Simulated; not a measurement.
This guess for MgZrC is about to be relaxed.

```
Mg Zr C
1.0
     3.21255    0.00000    0.00000
    -1.60628    2.78215    0.00000
     0.00000    0.00000    5.45240
Mg Zr C
1 1 1
Direct
  0.33333 0.66667 0.76939
  0.66667 0.33333 0.98812
  0.00000 0.00000 0.24248
```

Method: DFT PBE, scalar-relativistic, plane waves, PAW. Cutoff 420 eV, Gaussian smearing, Γ-centred meshes. Cell and atoms relax first on a coarse mesh and then on a converged one. In between, the cell is made exact in the group found at 0.06 Å. The steps can't lower the symmetry of their start. No spin polarisation.

A guess keeps its type if space group and coordination stay and the shape of the cell changes little (axis ratios within about 15 %, angles within 6°); the volume may change.

Task: Will the relaxed cell still be of the starting type?

Result: It doesn't keep its type. The symmetry stays P3m1 (No. 156). The volume per atom grows by 6.3 %, from 16.2 to 17.3 Å³. The shortest distance goes from 2.21 Å (Mg–Zr) to 2.19 Å (Zr–C). The ratio c/a of the conventional cell changes by a factor of 0.91. Counting neighbours within 15 % of an atom's shortest distance, the start has C 3, Mg 3, Zr 6 and the end C 6, Mg 3, Zr 3. In detail, at the end Mg has 3 C at 2.40 Å, 3 Zr at 3.09 Å, 6 Mg at 3.38 Å and 3 Zr at 3.44 Å; Zr has 3 C at 2.19 Å, 3 Mg at 3.09 Å, 6 Zr at 3.38 Å and 3 Mg at 3.44 Å; C is surrounded by 3 Zr at 2.19 Å and 3 Mg at 2.40 Å.

```xyz
3
Lattice="3.3826 0.0000 0.0000 -1.6913 2.9294 0.0000 0.0000 0.0000 5.2291" Properties=species:S:1:pos:R:3 pbc="T T T"
Mg    0.0000    1.9529    3.0092
Zr    1.6913    0.9765    0.6096
C     0.0000    0.0000    1.6103
```

The last run used an 18×18×10 mesh (in the run's order of axes) for its 3-atom cell and Gaussian smearing of 0.10 eV. A later test with randomly moved atoms came back to the same energy, though modes that don't fit the test's cell weren't probed. Another cell of MgZrC relaxed alike, in P4/mmm, lies 138 meV/atom lower, so this cell isn't the stable form at this level.

Wall-clock times with 3 atoms in the input, where recorded: PBE single point, 2.1 s; PBE cell relaxation (4 runs), 26 to 63 s each. They ran on one thread of Arm Neoverse V1. Launch command: `dft run input.yaml --threads 1 --pin off --max-ram 2560MiB --backend cpu --events-out ev --progress --plain --runs-dir out`. This isn't a like-for-like benchmark. The hosts were shared with other jobs. The program was a development build.
